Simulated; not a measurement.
Ordered cells of Cd(S,Se) on the zincblende lattice and the end members CdS and CdSe in the same lattice type (25.39 and 28.87 Å³ an atom), all relaxed with r2SCAN in a plane-wave code; x is the share of Se. Computed values alone, no measurements; non-magnetic cells, some hypothetical.

- Cd₂SeS (R3m, 4 atoms): the symmetry is R3m (No. 160, trigonal); a = 4.245 Å, c = 20.827 Å in the conventional setting, 27.09 Å³ an atom. Around S lie 4 Cd at 2.54–2.57 Å; around Se lie 4 Cd at 2.63–2.66 Å; around Cd lie 3 S at 2.57 Å and 1 Se at 2.66 Å; around Cd lie 1 S at 2.54 Å and 3 Se at 2.63 Å.
- Cd₂SeS (P-4m2, 4 atoms): it is tetragonal, P-4m2 (No. 115); conventional cell a = 4.248 Å, c = 6.001 Å, 27.07 Å³ an atom. S is surrounded by 4 Cd at 2.56 Å; Cd is surrounded by 2 S at 2.56 Å and 2 Se at 2.64 Å; Se is surrounded by 4 Cd at 2.64 Å.

| cell | x | energy above the end members (meV/atom) | volume against the straight line (%) |
| --- | --- | --- | --- |
| Cd₂SeS (R3m, 4 atoms) | 0.500 | +8 | -0.2 |
| Cd₂SeS (P-4m2, 4 atoms) | 0.500 | +6 | -0.2 |

The energies are static r2SCAN values for these orderings, counted from the weighted end members.

Time and hardware: 16 timed runs behind this (inputs of 2 to 4 atoms) took 1.7 to 98 s of wall time each (median 12 s), on 2 threads of various Arm Neoverse processors. For example: r2SCAN single point (4 runs), 3 to 62 s each; r2SCAN relaxation (4 runs), 6.2 to 98 s each. This isn't a like-for-like benchmark. The hosts were shared, and the program was a development build.
